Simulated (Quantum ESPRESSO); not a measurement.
Runs of Quantum ESPRESSO 7.5 on IrO2. The structure is cubic, space group Fm-3m (No. 225). Conventional cell: a = 4.853 Å, b = 4.853 Å, c = 4.853 Å, α = 90.00°, β = 90.00°, γ = 90.00°. Around Ir (site symmetry m-3m) lie 8 O at 2.10 Å. O (site symmetry -43m) has 4 Ir at 2.10 Å as nearest neighbours. Measurements of this composition are mostly on another form, of space group No. 136.

```tsv
start of the occupations	gap on the mesh (eV)	moment (μB)
random5	0.11	0.00
random6	none	0.89
random8	none	0.89
random1	0.11	0.00
crystal_field	(a)	0.04
```

Alike in all rows: task single point; level PBE+U; potentials or basis GBRV 1.5 PBE; spin collinear, antiferromagnetic start; Ir d U = 2 eV; cell as given; k mesh 3 × 3 × 3; cutoff (eV) 612; smearing gaussian 0.05 eV; the mesh is coarse, so values aren't converged.

Q: Fill in the values left out.

A: (a) 0.07.

Caveats: all runs use coarse meshes; the moment fell far below its start of 5 μB, so a state of higher moment may lie lower in energy; spin-orbit coupling is left out, which moves the levels of the heavy elements (some runs); an odd mesh through Γ misses points on the zone boundary, where band edges often lie (some runs).

A k mesh can miss the band edges, and the runs leave out spin-orbit coupling on Ir.

A gap of «none» marks a metal or a gap under the smearing width.

Run times: 5 timed runs behind this (PBE+U single point; inputs of 6 atoms) needed 1.7 to 2.6 min of wall time each (median 1.7 min), on 2 MPI ranks of Arm Neoverse V2. Launch command of the longest: `OMP_NUM_THREADS=1 mpirun -n 2 pw.x -nk 2 -in pw.in > pw.out`. The hosts were shared with other jobs, which can slow a run.
